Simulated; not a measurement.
TiS:

```xyz
2
Lattice="3.6087 0.0000 0.0000 -1.8043 3.1252 0.0000 0.0000 0.0000 3.5219" Properties=species:S:1:pos:R:3 pbc="T T T"
Ti    0.0000    0.0000    0.0000
S     1.8043    1.0417    1.7609
```

The cell comes from a database or a generator and needn't be the stable form of this composition.

A run of the program on this cell left the log below. Logs are shortened: lines on timing, memory, paths and dates and some standing lists are left out, and cuts for length are marked.

```text
Warning: RAYON_NUM_THREADS=2 ignored (pool sized by the plan → 2); use --threads N
Engine: dft, aarch64-unknown-linux-gnu
Pseudopotentials: kind: paw
Pseudopotential: Ti, paw, valence charge 12, recommended cutoff 420 eV (normal), Ti.paw
Pseudopotential: S, paw, valence charge 6, recommended cutoff 420 eV (normal), S.paw
Functional definition: PBE
  parameter kappa = 0.804
  parameter beta = 0.06672455060314922
  exchange = pbe_x(kappa = kappa, mu = beta*pi^2/3)
  correlation = pbe_c(beta = beta)
Crystal: 2 atoms, lattice volume = 39.719 Å³
Basis set: ecut = 420 eV, 767 PW (Γ), exchange–correlation on 50×50×48 points (8 copies of the dense FFT grid, shifted against one another)
Bands: 13, of which v1, the nominal top of the filled ones, is band 9 counted from 1 (8 counted from 0)
Symmetry: 12 space group operations
Space group: P-6m2 (ITA 187), of the structure as read, at distance tolerance 3.4e-5 Å
k-points: 60 of 648 (time reversal used)
Non-local potential: Ti, projectors of the file, l = 0: 3, l = 1: 2, l = 2: 3, l = 3: 1
Non-local potential: S, projectors of the file, l = 0: 2, l = 1: 2, l = 2: 2
PAW form: soft (Blöchl's): semilocal exchange-correlation on the pseudo side does not see the compensation charge
PAW one-centre angular grid: Ti, 590 points (default); XC on 64 Gauss nodes
PAW one-centre angular grid: S, 110 points (default); XC on 64 Gauss nodes
Initial density: superposition of atomic densities (neutral atoms: chi_scale 0, normalization atom), corrected by the library's trained network
Initial wavefunctions: pseudopotential atomic-orbital guess
Functional: x = pbe(κ = 0.804, μ = 0.2195149727645171), c = pbe(β = 0.06672455060314922)
SCF iter   1: F=—  HF=-3403.850115 eV  |F-HF|=—  |Δ(HF+E_count)|=         —  Δρ=6.58e-3  dr2=2.13e-2  ethr=1.77e-3  ⟨swp⟩=5.0  Hψ=4186  notcnv=0
preconditioner: auto → none  [metal: Δε(μ)=0.054 eV  Ē_g=6.576 eV  σ=0.050 eV  W_gap=0.26  n_scr=8 (ndim 8)  ℏωp=18.6 eV  f_vac=0.000  D(μ)=0.50/eV (n_scr^D=0)  sad-step TF]
SCF iter   2: F=—  HF=-3403.847258 eV  |F-HF|=—  |Δ(HF+E_count)|=   2.86e-3  Δρ=3.54e-3  dr2=6.38e-3  ethr=1.18e-4  ⟨swp⟩=2.0  Hψ=1476  notcnv=0
SCF iter   3: F=—  HF=-3403.846981 eV  |F-HF|=—  |Δ(HF+E_count)|=   2.76e-4  Δρ=5.11e-4  dr2=1.44e-4  ethr=3.54e-5  ⟨swp⟩=2.4  Hψ=1148  notcnv=0
SCF iter   4: F=—  HF=-3403.846986 eV  |F-HF|=—  |Δ(HF+E_count)|=   5.01e-6  Δρ=9.30e-5  dr2=4.32e-6  ethr=7.98e-7  ⟨swp⟩=2.0  Hψ=1052  notcnv=0
SCF iter   5: F=—  HF=-3403.847038 eV  |F-HF|=—  |Δ(HF+E_count)|=   5.14e-5  Δρ=3.37e-5  dr2=3.29e-7  ethr=2.40e-8  ⟨swp⟩=2.0  Hψ=1260  notcnv=0
SCF iter   6: F=-3403.847038 eV  HF=-3403.847038 eV  |F-HF|=5.85e-9  |Δ(HF+E_count)|=   8.36e-8  Δρ=6.66e-6  dr2=1.14e-8  ethr=5.56e-10  ⟨swp⟩=5.0  Hψ=3411  notcnv=0
SCF 1 converged in 6 iterations: F = -3403.847038 eV  dr2 = 1.14e-8
  greatest PAW one-centre occupation: 0.999 electrons in one spin orbital (limit 2), on the Ti atom at site 0 (counted from 0), in its partial waves of l = 0
SCF converged after 6 iterations
Free energy (F): -3403.847038 eV
Harris-Foulkes:  -3403.847038 eV  (|F-HF|=5.85e-9)
Internal energy: -3403.841924 eV  (E = F + TS)
E sigma→0 (E₀):  -3403.844481 eV
Entropy (-TS):   -0.005114 eV (-2.557 meV/atom)
Fermi energy:    9.447874 eV
--- Per-component energies (eV) ---
  E_band       = -202.742420
  E_kinetic    = 371.944880
  E_local      = -1112.291425  (includes V_loc(G=0)·N_el)
  E_nonlocal   = 36.928885
  E_hartree    = 441.068946
  E_xc         = -192.253832
  E_vxc        = -206.345415  (∫ρ·V_xc dr)
  E_paw        = -1647.491941  (= ΣΔE_a)
  E_vpaw       = -175.116410  (= ΣTr[D̂ρ^β])
  E_aug_tail   = 0.000131  (compensation charges beyond the density's cutoff)
  E_ewald      = -1301.747568
  E_smearing   = -0.005114  (= −TS)
  E_closure    = -0.000000  (closes the sum)
  Σ components = -3403.847038   (vs F -3403.847038, Δ=0.00e0)
--- Forces (eV/Å), atoms counted from 1 ---
  atom   1  Ti    -0.00000000    -0.00000000     0.00000000
  atom   2  S     -0.00000000    -0.00000000     0.00000000
  max |Σ_I F_I| component: 3.70e-17 eV/Å
--- Stress (GPa, compression-positive) ---
      -20.003435      -0.000000      -0.000000
       -0.000000     -20.003435      -0.000000
       -0.000000      -0.000000     -24.244430
  P = ⅓ Tr σ = -21.4171 GPa (-214.171 kbar)
--- Band table (eV; the first three rows and the last of 60) ---
  k-point 0: bands = ["-48.3918", "-24.6843", "-24.5478", "-24.5478", "-4.8317", "6.6524", "6.6524", "6.8016", "8.0375", "10.2464", "10.2464", "10.9976", "10.9976"]
  k-point 1: bands = ["-48.3913", "-24.6928", "-24.5470", "-24.5470", "-4.7311", "5.7927", "6.7123", "6.7123", "8.6846", "9.9570", "9.9570", "11.1456", "11.1456"]
  k-point 2: bands = ["-48.3900", "-24.7131", "-24.5453", "-24.5453", "-4.4686", "4.3850", "6.8573", "6.8573", "9.4525", "9.5768", "9.5768", "11.1309", "11.1309"]
  k-point 59: bands = ["-48.3830", "-24.7279", "-24.5840", "-24.5798", "-3.3987", "4.2961", "4.4764", "5.2832", "9.3837", "10.6278", "10.6545", "11.4075", "12.1322"]
```

Q: Write the input and the command behind it.

A: Single point with PBE, no spin polarisation. The files as run (others can give the same):

input.yaml
```yaml
crystal:
  lattice:
    - [3.60865777, 0.0, 0.0]
    - [-1.80432888, 3.1251893, 0.0]
    - [0.0, 0.0, 3.52187119]
  atoms:
    - { symbol: Ti, position: [0.0, 0.0, 0.0] }
    - { symbol: S, position: [0.6666666667, 0.3333333333, 0.5] }
hamiltonian:
  xc: pbe
  pseudopotentials: { kind: paw }
kpoints:
  mp_grid: { grid: [9, 9, 8] }
scf:
  occupations: { method: fermi_dirac, width: 0.05 }
output:
  forces: true
  stress: true
  eigenvalues: true
```

Potentials or basis: built-in PAW.
The run is started by
```bash
$ dft run input.yaml --threads 2 --pin off --max-ram 5632MiB --backend cpu --events-out ev --progress --plain --runs-dir out
```

Caveat: so large a pressure means that the cell lies far from this level's equilibrium, or that cutoff or potentials fall short.
